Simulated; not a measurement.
TaSeS: balancing the decomposition

Computed with an electronic-structure code, DFT PBE, scalar-relativistic, plane waves, PAW. All cells share a 420 eV cutoff and Γ-centred k meshes spaced at most about 0.3 Å⁻¹ (about 0.25 or finer for metals, 2π included). No spin polarisation.

Energies over the elements count from the elements' standard structures at the same level, with no fitted energy shifts.

Temperature and zero-point effects are left out. The k mesh leaves some 4 meV/atom of noise in the energy of each metallic cell. No dispersion correction is applied, so the spacing and binding between layers, chains or molecules are poorly described (TaS2 R3m, TaSe2 P6_3/mmc). These runs have no spin–orbit coupling, which can matter for Ta. In TaSeS p3m1, TaS2 R3m an odd number of electrons in the primitive cell allows no gap without spin; a larger cell or a magnetic state could open one. A magnetic state wasn't ruled out in cells without spin, among them TaSeS p3m1. The reference forms of S and Se are held partly by dispersion forces, which this level lacks.

A trial sheet of TaSeS (reached from: Janus sheet of the YS2 type; relaxed: layer group p3m1 (No. 69), a = 3.440 Å, b = 3.440 Å, γ = 120.0°, thickness 3.18 Å between the outermost nuclei) has a formation energy of -0.914 eV/atom. At its composition the lowest mixture among the elements and 14 reference phases computed alike (others may be missing) consists of these:

```csv
phase,source,ΔE_f (eV/atom)
TaS2 (R3m),Materials Project,-1.065
TaSe2 (P6_3/mmc),Materials Project,-0.821
```

**Question.** Write the balanced decomposition and find its energy per atom, per formula unit and per mole of formula units.

**Answer.** Balancing Ta, Se and S gives 2 TaSeS → TaS2 + TaSe2. The left side holds 6 atoms, and the products take 3/6 (TaS2) and 3/6 (TaSe2) of them. The mixture therefore lies at 3/6 × (-1.065) + 3/6 × (-0.821) = -0.943 eV/atom. The reaction energy is -0.943 − (-0.914) = -0.029 eV/atom. Times 3 atoms that is -0.087 eV per TaSeS, and times 96.485 it is -8 kJ per mole of TaSeS. Decomposition is downhill, so the trial structure is unstable against this mixture. A margin this small is within the errors of the functional. The rivals are bulk phases, so the margin includes the cost of making a free sheet.
